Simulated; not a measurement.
Calculated electric field gradients for ZrO2

The cell is a structure deposited in the COD, its atoms then relaxed with PBE in this cell.

```
Zr O
1.0
     5.26000    0.00000    0.00000
     0.00000    5.06800    0.00000
     0.00000    0.00000    5.07700
Zr O
4 8
Direct
  0.96898 0.73294 0.75353
  0.03102 0.26706 0.25353
  0.46898 0.26706 0.75353
  0.53102 0.73294 0.25353
  0.63149 0.92871 0.88941
  0.36851 0.07129 0.38941
  0.13149 0.07129 0.88941
  0.86851 0.92871 0.38941
  0.76717 0.46096 0.00106
  0.23283 0.53904 0.50106
  0.26717 0.53904 0.00106
  0.73283 0.46096 0.50106
```

Atom numbers follow the list; atoms alike are taken as one site, whose name carries the number of the first.

Level of theory: DFT, PBE, plane waves and PAW, with spin–orbit coupling, 420 eV cutoff, Γ-centred 6×6×6 k-points, Fermi–Dirac smearing 0.02 eV.

Conventions: |V_zz| ≥ |V_yy| ≥ |V_xx|, η = (V_xx − V_yy)/V_zz, C_Q = eQV_zz/h.

⁹¹Zr: I = 5/2, Q = -176.0 mb; ¹⁷O: I = 5/2, Q = -25.58 mb. Nuclear quadrupole moments: year-2017 set (Pyykkö).

```json
{"site": "Zr", "atoms (order as listed)": "1, 2, 3, 4", "first shell": "7 O at 2.04–2.26 Å", "V_zz (10²¹ V/m²)": "4.43", "η": "0.82", "C_Q (MHz)": "-18.8"}
{"site": "O5", "atoms (order as listed)": "5, 6, 7, 8", "first shell": "3 Zr at 2.04–2.16 Å; also 1 Zr at 3.28 Å", "V_zz (10²¹ V/m²)": "-2.53", "η": "0.65", "C_Q (MHz)": "1.57"}
{"site": "O9", "atoms (order as listed)": "9, 10, 11, 12", "first shell": "4 Zr at 2.13–2.26 Å", "V_zz (10²¹ V/m²)": "2.09", "η": "0.23", "C_Q (MHz)": "-1.29"}
```

At this cell the PBE pressure is 6 GPa, so with PBE the cell would grow if it were relaxed.

Hardware: 4 threads of AMD EPYC 9R45 (Zen 5) (x86_64; 16 cores open to the job, memory cap 8.0 GiB, no GPU), a shared host with a load of 0.4 a core. Wall time 42 s, CPU time 2.7 min, peak memory 2.7 GiB.
